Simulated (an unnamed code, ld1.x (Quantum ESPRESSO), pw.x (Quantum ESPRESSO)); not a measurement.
## magnesium (Mg): does the PAW potential hold in the solid?

| Property | Result |
| --- | --- |
| Element | Mg (Z = 12) |
| Generator | ld1.x (Quantum ESPRESSO) 7.5 |
| Type | PAW |
| Functional | PBE |
| Relativity | scalar-relativistic |
| Frozen core | [Ne] |
| Valence charge | 2 |
| Reference configuration | 3s2 3p0 |
| Partial waves | 3s (bound): rcut 2.70, rcutus 2.90 bohr; 3s channel at 3.1 Ry: rcut 2.70, rcutus 2.90 bohr; 3p (bound, empty): rcut 3.05, rcutus 3.60 bohr; 3p channel at 1.65 Ry: rcut 3.05, rcutus 3.60 bohr; 3d channel at 0.4 Ry: rcut 2.55, rcutus 3.05 bohr; 3d channel at 1.7 Ry: rcut 2.55, rcutus 3.05 bohr |
| Local potential | all-electron potential smoothed inside 2.25 bohr (lloc = -1) |
| Core correction | Bessel-smoothed model core inside 2.65 bohr |
| Augmentation charge | PSQ, inside the norm-conserving radii |

Atomic tests: cutoffs needed: 6 Ry and 6 Ry (the cutoffs (Ry, on a coarse ladder) from which the occupation-weighted sum of valence levels, in a spherical-Bessel basis at the reference potential, stays within 10 and 1 mRy of its value at 400 Ry); ghost test: no extra level below or beside the all-electron valence levels (s, p, d, f tested) (spherical-Bessel basis up to 400 Ry, 20 bohr box); configuration tests: test run stopped at test 4 of 5 (negative rho).

Crystal test: sc Mg in pw.x 7.5, no spin, 11³ k-points, Fermi–Dirac smearing 0.01 Ry, cutoffs 40/320 Ry. The reference is all-electron LAPW (unnamed code) with the same functional, mesh and smearing; V0 and B0 come from Birch–Murnaghan fits to the pressures at five volumes. Errors are pseudo minus all-electron; Δ is the rms difference of the E(V) curves that follow from these fits, minima aligned, over ±6 % about the mean V0. Mesh and smearing are coarse, so the numbers serve the comparison and aren't converged zero-temperature values; the lattice is a test structure that the element need not adopt.

All-electron: a0 = 3.021 Å (V0 = 27.58 Å³/atom), B0 = 22.7 GPa.

Question: How far does the potential miss the all-electron equation of state?

Answer: mean pressure error (GPa): -0.58; a0 (Å): 2.997; a0 error (%): -0.80; B0 error (%): +11.7; Δ (meV/atom): 3.4. The largest radius (3.60 bohr) exceeds half the bond length (2.86 bohr), so the spheres overlap, which is one possible source of error among others. This is a poor potential for the solid. Atomic configuration tests: test run stopped at test 4 of 5 (negative rho).

```
V (Å³/atom)  P all-electron (GPa)  P pseudo (GPa)
     26.402                  1.08            0.52
     27.097                  0.42           -0.15
     27.792                 -0.17           -0.75
     28.487                 -0.69           -1.27
     29.182                 -1.14           -1.73
```

Question: At the middle volume, how do free energy and pressure move when the wave cutoff is lowered (ecutrho held at 320 Ry)?

Answer:

| cutoff (Ry) | shift of F (meV/atom) | shift of P (GPa) |
| --- | --- | --- |
| 18 | +0.5 | -0.01 |
| 24 | +0.2 | -0.00 |
| 32 | +0.1 | -0.00 |

The run at the middle volume (56 k-points, 7 iterations) took about 7.9 s on one core of a shared host (Neoverse-V1, 32 threads, 247 GiB, load 11).
